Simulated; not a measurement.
A crystal relaxed with r2SCAN has space group P6_3mc (No. 186) and a = 4.174 Å, c = 13.664 Å.

```csv
atom,site,x,y,z
Xx,2a,0.0000,0.0000,0.0001
Xx,2b,0.3333,0.6667,0.2500
P,2a,0.0000,0.0000,0.1872
P,2b,0.3333,0.6667,0.4377
```

The r2SCAN gap is direct at Γ: 1.06 eV. HSE06 gives a direct gap of 1.39 eV at Γ. Meshes: r2SCAN 12×12×2, HSE06 6×6×2. r2SCAN's ε∞ is 9.5 along x and y, 9.6 along z.

Problem. Which element is Xx?
A. Tl
B. B
C. In
D. Al

Solution. C. Xx is In: InP in the 4H polytype structure. Around In lie 4 P at 2.56 Å; around P lie 4 In at 2.56 Å.

These are computed values for a spin-unpolarised cell that may be hypothetical; none is a measurement.

Spin-orbit coupling is left out, which matters wherever the heavy atoms make up the band edges.

The meshes of the hybrids are coarse, so their gaps aren't converged to the digits shown.

For a response run the program warns that the ground state's bands aren't all converged, so ε∞ carries an extra error.

Cost: 7 timed runs behind this (inputs of 8 atoms) needed 15 s to 3 min of wall time each (median 29 s), on 2 threads of AMD EPYC 7R13 (Zen 3), plus one NVIDIA H100 GPU for 3 of the runs. The hosts were shared with other jobs. The program was a development build.
